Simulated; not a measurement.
These are results of DFT PBE, scalar-relativistic, plane waves, PAW, not measurements. All cells share a 420 eV cutoff and Γ-centred k meshes spaced at most about 0.3 Å⁻¹ (about 0.25 or finer for metals, 2π included). Spin is collinear in cells that carry moments; the others ran without spin or lost their moments.

These are static total energies at zero pressure.

Two forms of GeMo2 were relaxed alike.

A. (no moments)

```
Ge Mo
1.0
     4.56768    0.00000    0.00000
    -2.28384    3.95573    0.00000
     0.00000    0.00000    2.66841
Ge Mo
1 2
Direct
  0.00000 0.00000 0.00000
  0.33333 0.66667 0.50000
  0.66667 0.33333 0.50000
```

B. (parallel moments up to 0.2 μB)

```
Ge Mo
1.0
     0.00000    2.97407    2.97407
     2.97407    0.00000    2.97407
     2.97407    2.97407    0.00000
Ge Mo
1 2
Direct
  0.50000 0.50000 0.50000
  0.25000 0.25000 0.25000
  0.75000 0.75000 0.75000
```

Question: Which would you expect to be lower, and how large is the difference?

Answer: A is lower, by 87 meV/atom. A has space group P6/mmm (No. 191), 16.1 Å³/atom and no gap on its mesh; B has the fluorite type, space group Fm-3m (No. 225), 17.5 Å³/atom and no gap. Counting Ge atoms around Mo (those within 1.25 times the shortest such distance or 1.15 times the sum of covalent radii, 1.27 where that leaves under three), A has Mo 6 and B has Mo 4. Their magnetic states differ too. The denser one is the lower, and pressure would at first widen the difference. Even the lower one lies +0.52 eV/atom against the reference forms of the elements (uncorrected), so neither is stable at this level. Both come from invented guesses. The lowest form computed isn't among them: it has space group I4/mcm (No. 140), 15.5 Å³/atom and lies 0.48 eV/atom below the best shown.

The magnetic state reached may not be the lowest. Cells relaxed within their symmetry can be saddle points. Some types were kept out of the candidates beforehand, so the set may lack a known form.
